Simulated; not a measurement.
Notes on YCo2Si2

```
Si Co Y
1.0
     0.00000    4.01457    0.00000
     4.01457    0.00000    0.00000
     2.00728    2.00728   -4.84202
Si Co Y
2 2 1
Cartesian
  2.0073 2.0073 -1.2589
  4.0146 4.0146 -3.5831
  2.0073 4.0146 -2.4210
  4.0146 2.0073 -2.4210
  0.0000 0.0000 0.0000
```

The numbers come from plane-wave PAW DFT: PBE, no spin polarisation, 420 eV, 9×9×9 Γ-centred k points, fermi-dirac occupations (width 0.1 eV). Nothing was relaxed.

**Formation energy.** -0.80 eV an atom against the elements' usual phases (free molecules for gases, crystals otherwise, with no correction for O₂ or N₂), so it is bound against them; other compounds may still compete. Relaxing would lower it.
**Charges.** Bader charges in e: Y +1.68, Co -0.52, Si -0.32. In the mean Y gives up most and Co takes most.
**Forces.** The largest is on Si1 (and as large on other atoms): 0.19 eV/Å, components (0.00, 0.00, -0.19). It makes 60° with the line to a nearest neighbour, Co3 at 2.32 Å.
**Electronic structure.** It is a metal, with about 3.8 states/eV a cell as the mean within 0.25 eV of the Fermi level, mostly Co d (62 %), Y d (16 %) and Si p (15 %).

Origin: a known structure type with other elements, at an estimated volume, so it need not be a known compound. Caveats: no spin polarisation, so a magnetic state may lie lower.

Timing: the run behind this (5 atoms in its input) took 52 s (wall time) on one thread (processor not recorded). The program was a development build.
